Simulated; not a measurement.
Molecular dynamics on a 2×2×2 supercell (16 atoms) of LaAs (rocksalt), relaxed with r2SCAN. Forces come from PBE: a Nosé-Hoover thermostat at fixed volume, 1000 K, steps of 1.5 fs. Computed, non-magnetic; the trajectory is short and the cell small, so nothing here is a converged average.

```yaml
crystal:
  lattice:
    - [0.0, 6.2040580267, 6.2040580267]
    - [6.2040580267, 0.0, 6.2040580267]
    - [6.2040580267, 6.2040580267, 0.0]
  atoms:
    - { symbol: La, position: [0.0, 0.0, 0.0] }
    - { symbol: As, position: [0.25, 0.25, 0.25] }
    - { symbol: La, position: [0.0, 0.0, 0.5] }
    - { symbol: As, position: [0.25, 0.25, 0.75] }
    - { symbol: La, position: [0.0, 0.5, 0.0] }
    - { symbol: As, position: [0.25, 0.75, 0.25] }
    - { symbol: La, position: [0.0, 0.5, 0.5] }
    - { symbol: As, position: [0.25, 0.75, 0.75] }
    - { symbol: La, position: [0.5, 0.0, 0.0] }
    - { symbol: As, position: [0.75, 0.25, 0.25] }
    - { symbol: La, position: [0.5, 0.0, 0.5] }
    - { symbol: As, position: [0.75, 0.25, 0.75] }
    - { symbol: La, position: [0.5, 0.5, 0.0] }
    - { symbol: As, position: [0.75, 0.75, 0.25] }
    - { symbol: La, position: [0.5, 0.5, 0.5] }
    - { symbol: As, position: [0.75, 0.75, 0.75] }
kpoints:
  mp_grid: { grid: [2, 2, 2] }
hamiltonian:
  xc: pbe
scf:
  occupations: { method: fermi_dirac, width: 0.086 }
md:
  ensemble: nvt_nose_hoover
  temperature: 1000
  timestep: 1.5
  n_steps: 40
  initial_velocities: maxwell_boltzmann
  seed: 4035
```

Run as `dft run input.yaml --threads 4 --pin off --max-ram 3686MiB --backend cpu --events-out ev --progress --plain --runs-dir out`. It took 4.5 min on 4 threads of Arm Neoverse V1, on a shared host; peak host memory 2 GiB.

```csv
step,t (fs),T (K),free energy F from step 0 (meV/atom),kinetic energy (meV/atom),largest force (eV/Å)
0,0,1000,0.0,121.2,0.00
1,1.5,999,0.2,121.0,0.07
2,3,995,0.6,120.5,0.15
3,4.5,988,1.4,119.8,0.22
4,6,979,2.5,118.7,0.29
5,7.5,968,3.9,117.3,0.36
6,9,954,5.6,115.6,0.43
7,10.5,937,7.6,113.6,0.50
8,12,919,9.9,111.3,0.58
9,13.5,898,12.4,108.8,0.66
10,15,875,15.2,106.0,0.74
11,16.5,850,18.2,103.0,0.81
12,18,824,21.5,99.8,0.89
13,19.5,795,24.9,96.4,0.97
14,21,766,28.6,92.8,1.05
15,22.5,735,32.4,89.0,1.13
16,24,703,36.3,85.2,1.20
17,25.5,670,40.4,81.2,1.28
18,27,636,44.5,77.1,1.35
19,28.5,602,48.8,73.0,1.42
20,30,568,53.0,68.8,1.49
21,31.5,533,57.3,64.6,1.56
22,33,499,61.5,60.5,1.63
23,34.5,466,65.7,56.4,1.69
24,36,432,69.9,52.4,1.74
25,37.5,400,73.9,48.5,1.80
26,39,369,77.8,44.7,1.85
27,40.5,339,81.6,41.1,1.89
28,42,310,85.2,37.6,1.93
29,43.5,283,88.6,34.3,1.97
30,45,258,91.8,31.3,1.99
31,46.5,235,94.7,28.5,2.02
32,48,214,97.4,25.9,2.04
33,49.5,195,99.9,23.6,2.05
34,51,178,102.0,21.6,2.05
35,52.5,164,103.9,19.8,2.05
36,54,152,105.5,18.4,2.05
37,55.5,142,106.7,17.3,2.03
38,57,136,107.7,16.4,2.04
39,58.5,131,108.3,15.9,2.04
40,60,130,108.7,15.7,2.03
```

The temperature goes from 1000 K to 130 K in 60 fs. The thermostat hasn't had time to restore it. The atoms start on their lattice sites with kinetic energy alone, so much of it first passes into potential energy. By the last step the atoms have moved 0.20 Å in the root mean square, the drift of the whole cell taken out, 0.35 Å at most.

Positions (Å) and forces (eV/Å) at step 40:
```
La  -0.022   0.156   0.097     0.544  -1.841  -0.426
As   3.359   2.869   3.230    -1.437   1.300  -0.609
La   2.907   3.269  -0.126     1.572  -0.926   0.720
As   6.043   6.123   3.105     0.594   0.182   0.386
La   3.112   0.111   3.127    -0.033  -1.304  -0.681
As   6.187   2.967   6.207     0.113   1.366   0.140
La   6.196   2.991   3.070     0.372   0.298   0.064
As   9.387   6.328   6.195    -0.413  -0.406   0.032
La  -0.062   3.035   2.971     0.030   0.029   1.189
As   3.136   6.219   6.136     0.120   0.278   0.296
La   3.024   6.217   3.113     0.301  -0.206   0.324
As   6.294   9.519   6.471    -0.181  -0.768  -1.294
La   3.153   3.139   6.136    -0.761   0.528   0.590
As   6.194   5.966   9.405    -0.079   0.478  -0.460
La   6.409   6.116   6.152    -1.338   0.859   0.153
As   9.214   9.238   9.396     0.597   0.132  -0.425
```
